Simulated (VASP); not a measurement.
# Settings for InAs: response to an epitaxial strain

InAs, F-43m (no. 216), 8 atoms in the cell. PBE, relaxations at fixed in-plane lattice; PAW potentials In_d, As (PBE set). VASP 6.6.1.

Wanted: D ln c / d ln a, c relaxed at each in-plane lattice within 0.03 d ln c / d ln a; biaxial modulus within 3 %.

The series start from Cutoff ENCUT (eV): 350; k mesh: 4 × 4 × 4; EDIFFG: -0.002; Largest in-plane strain: 0.02. Each series keeps the choices made before it, and each single choice may use up half of a tolerance. Times cover all steps of a run.

## Cutoff ENCUT (eV)

| Cutoff ENCUT (eV) | D ln c / d ln a, c relaxed at each in-plane lattice (d ln c / d ln a) | Biaxial modulus (GPa) |
|---|---|---|
| 200 | -0.985 | 78.78 |
| 250 | -1.073 | 68.58 |
| 300 | -1.107 | 66.55 |
| 350 | -1.094 | 67.36 |
| 400 | -1.084 | 67.12 |
| 450 (reference) | -1.090 | 66.59 |

Chosen: 350, the loosest value from which every tighter one stays within half of the tolerance.

## k mesh

| k mesh | D ln c / d ln a, c relaxed at each in-plane lattice (d ln c / d ln a) | Biaxial modulus (GPa) |
|---|---|---|
| 2 × 2 × 2 | -1.310 | 50.68 |
| 3 × 3 × 3 | -1.137 | 64.26 |
| 4 × 4 × 4 | -1.094 | 67.36 |
| 5 × 5 × 5 (reference) | -1.078 | 68.49 |

Chosen: 5 × 5 × 5; the next looser run is off by more than half of the tolerance, so convergence isn't shown beyond this value.

## EDIFFG

| EDIFFG | D ln c / d ln a, c relaxed at each in-plane lattice (d ln c / d ln a) | Biaxial modulus (GPa) |
|---|---|---|
| -0.05 | -1.038 | 69.81 |
| -0.02 | -1.050 | 69.37 |
| -0.01 | -1.069 | 68.74 |
| -0.005 | -1.073 | 68.65 |
| -0.002 | -1.078 | 68.49 |
| -0.0005 (reference) | -1.085 | 68.21 |

Chosen: -0.005.

## All choices together

| Input | D ln c / d ln a, c relaxed at each in-plane lattice (d ln c / d ln a) | Biaxial modulus (GPa) |
|---|---|---|
| only the atoms relax, so c stays (naive) | 0.000 | 110 |
| chosen settings | -1.073 | 68.65 |
| reference settings throughout | -1.074 | 67.69 |

The chosen settings stay within the tolerance of the reference run, but the reference itself isn't shown to be converged in: k mesh.

## The input

INCAR.step1:
```
ALGO = Normal
EDIFF = 1E-8
EDIFFG = -0.002
ENCUT = 350
IBRION = 2
ISIF = 3
ISMEAR = 0
KPAR = 4
LASPH = T
LCHARG = F
LREAL = F
LWAVE = F
NELM = 100
NSW = 60
POTIM = 0.5
PREC = Accurate
SIGMA = 0.05
```

INCAR.step2, as INCAR.step1 but for:
```
- EDIFFG = -0.002
+ EDIFFG = -0.005
+ LATTICE_CONSTRAINTS = .FALSE. .FALSE. .TRUE.
```

KPOINTS:
```
Automatic mesh
0
Gamma
  5 5 5
  0 0 0
```

POSCAR.step1:
```
InAs
1.0
    6.0360000000      0.0000000000      0.0000000000
    0.0000000000      6.0360000000      0.0000000000
    0.0000000000      0.0000000000      6.0360000000
In As
4 4
Direct
    0.0000000000      0.0000000000      0.0000000000
    0.0000000000      0.5000000000      0.5000000000
    0.5000000000      0.0000000000      0.5000000000
    0.5000000000      0.5000000000      0.0000000000
    0.2500000000      0.2500000000      0.2500000000
    0.2500000000      0.7500000000      0.7500000000
    0.7500000000      0.2500000000      0.7500000000
    0.7500000000      0.7500000000      0.2500000000
```

POSCAR.step2:
```
InAs
1.0
    6.1773742070      0.0000000000      0.0000000000
    0.0000000000      6.1773742070      0.0000000000
    0.0000000000      0.0000000000      6.1773742070
In As
4 4
Direct
    0.0000000000      0.0000000000      0.0000000000
    0.0000000000      0.5000000000      0.5000000000
    0.5000000000      0.0000000000      0.5000000000
    0.5000000000      0.5000000000      0.0000000000
    0.2500000000      0.2500000000      0.2500000000
    0.2500000000      0.7500000000      0.7500000000
    0.7500000000      0.2500000000      0.7500000000
    0.7500000000      0.7500000000      0.2500000000
```

POSCAR.step4:
```
InAs
1.0
    6.0538267228      0.0000000000      0.0000000000
    0.0000000000      6.0538267228      0.0000000000
    0.0000000000      0.0000000000      6.1773742070
In As
4 4
Direct
    0.0000000000      0.0000000000      0.0000000000
    0.0000000000      0.5000000000      0.5000000000
    0.5000000000      0.0000000000      0.5000000000
    0.5000000000      0.5000000000      0.0000000000
    0.2500000000      0.2500000000      0.2500000000
    0.2500000000      0.7500000000      0.7500000000
    0.7500000000      0.2500000000      0.7500000000
    0.7500000000      0.7500000000      0.2500000000
```

POSCAR.step6:
```
InAs
1.0
    6.1156004649      0.0000000000      0.0000000000
    0.0000000000      6.1156004649      0.0000000000
    0.0000000000      0.0000000000      6.1773742070
In As
4 4
Direct
    0.0000000000      0.0000000000      0.0000000000
    0.0000000000      0.5000000000      0.5000000000
    0.5000000000      0.0000000000      0.5000000000
    0.5000000000      0.5000000000      0.0000000000
    0.2500000000      0.2500000000      0.2500000000
    0.2500000000      0.7500000000      0.7500000000
    0.7500000000      0.2500000000      0.7500000000
    0.7500000000      0.7500000000      0.2500000000
```

POSCAR.step8:
```
InAs
1.0
    6.2391479490      0.0000000000      0.0000000000
    0.0000000000      6.2391479490      0.0000000000
    0.0000000000      0.0000000000      6.1773742070
In As
4 4
Direct
    0.0000000000      0.0000000000      0.0000000000
    0.0000000000      0.5000000000      0.5000000000
    0.5000000000      0.0000000000      0.5000000000
    0.5000000000      0.5000000000      0.0000000000
    0.2500000000      0.2500000000      0.2500000000
    0.2500000000      0.7500000000      0.7500000000
    0.7500000000      0.2500000000      0.7500000000
    0.7500000000      0.7500000000      0.2500000000
```

POSCAR.step10:
```
InAs
1.0
    6.3009216911      0.0000000000      0.0000000000
    0.0000000000      6.3009216911      0.0000000000
    0.0000000000      0.0000000000      6.1773742070
In As
4 4
Direct
    0.0000000000      0.0000000000      0.0000000000
    0.0000000000      0.5000000000      0.5000000000
    0.5000000000      0.0000000000      0.5000000000
    0.5000000000      0.5000000000      0.0000000000
    0.2500000000      0.2500000000      0.2500000000
    0.2500000000      0.7500000000      0.7500000000
    0.7500000000      0.2500000000      0.7500000000
    0.7500000000      0.7500000000      0.2500000000
```

Commands (each step's output is kept before the next begins):
```
cat potpaw_PBE.64/In_d/POTCAR potpaw_PBE.64/As/POTCAR > POTCAR
cp INCAR.step1 INCAR
cp POSCAR.step1 POSCAR
mpirun -np 4 vasp_std > vasp.out
# POSCAR: the relaxed cell with a and b scaled by 1
cp INCAR.step2 INCAR
cp POSCAR.step2 POSCAR
mpirun -np 4 vasp_std > vasp.out
cp CONTCAR POSCAR
mpirun -np 4 vasp_std > vasp.out
# POSCAR: the relaxed cell with a and b scaled by 0.98
cp POSCAR.step4 POSCAR
mpirun -np 4 vasp_std > vasp.out
cp CONTCAR POSCAR
mpirun -np 4 vasp_std > vasp.out
# POSCAR: the relaxed cell with a and b scaled by 0.99
cp POSCAR.step6 POSCAR
mpirun -np 4 vasp_std > vasp.out
cp CONTCAR POSCAR
mpirun -np 4 vasp_std > vasp.out
# POSCAR: the relaxed cell with a and b scaled by 1.01
cp POSCAR.step8 POSCAR
mpirun -np 4 vasp_std > vasp.out
cp CONTCAR POSCAR
mpirun -np 4 vasp_std > vasp.out
# POSCAR: the relaxed cell with a and b scaled by 1.02
cp POSCAR.step10 POSCAR
mpirun -np 4 vasp_std > vasp.out
cp CONTCAR POSCAR
mpirun -np 4 vasp_std > vasp.out
```

The chosen input took VASP 6.6.1 607 s on 4 cores (AMD EPYC 9R14 (Zen 4)), a shared host.

## An input that fails: the whole cell relaxes, so the strain is gone

It runs to its end, but against the unchanged starting input it is off by 1.081 d ln c / d ln a in the D ln c / d ln a, c relaxed at each in-plane lattice, 100 % in the biaxial modulus.

Changes against the starting input:
```
(steps 2 and 3 and 4 and 5 and 6 and 7 and 8 and 9 and 10 and 11)
- LATTICE_CONSTRAINTS = .FALSE. .FALSE. .TRUE.
```
